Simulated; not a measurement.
RbSi: computed properties

These are results of DFT PBE, scalar-relativistic, plane waves, PAW, not measurements.

Cutoff 420 eV; k points 8×8×4 on the computed 6-atom cell (Γ-centred); Gaussian smearing, width 0.10 eV; no spin polarisation.

The structure is relaxed at this level of theory with its symmetry kept, and needn't be the ground state of this composition.

Space group P4/mmm (No. 123). a = 5.056 Å, b = 5.056 Å, c = 12.646 Å, α = 90.00°, β = 90.00°, γ = 90.00°
```tsv
atom	site	symmetry	x	y	z
Rb	1b	4/mmm	0.0000	0.0000	0.5000
Rb	1c	4/mmm	0.5000	0.5000	0.0000
Rb	1d	4/mmm	0.5000	0.5000	0.5000
Si	2h	4mm	0.5000	0.5000	0.7431
Si	1a	4/mmm	0.0000	0.0000	0.0000
```

(1) Formation energy from the elements' standard states (uncorrected)?

(2) Kohn–Sham band gap?

(3) Density of states at the Fermi level?

(4) Orbital (Löwdin) character within 0.5 eV of the Fermi level?

(5) Bader charge by site (e)?

Spin polarisation was left out, and a magnetic state may lie lower.

Answers

(1) +1.710 eV/atom.

(2) none (metal).

(3) 9.1 states/eV per cell.

(4) Si 3p 90 %, unprojected 4 %.

(5) Rb (1 in the cell) 0.60, Rb (1 in the cell) 0.64, Rb (1 in the cell) 0.40, Si (2 in the cell) -0.64, Si (1 in the cell) -0.36.

The cell was found from a structure generator's guess, not taken from experiment. Löwdin shares on free-atom orbitals overweight diffuse shells.

Wall time of the runs with 6 atoms in the input, where recorded: PBE cell relaxation, 47 s; PBE single point, 66 s. They ran on one thread of Intel Xeon 6975P-C (Granite Rapids). Launch command: `dft run input.yaml --threads 1 --pin off --max-ram 2560MiB --backend cpu --events-out ev --progress --plain --runs-dir out`. Each time covers all that its run computed. The hosts were shared, and the program was a development build.
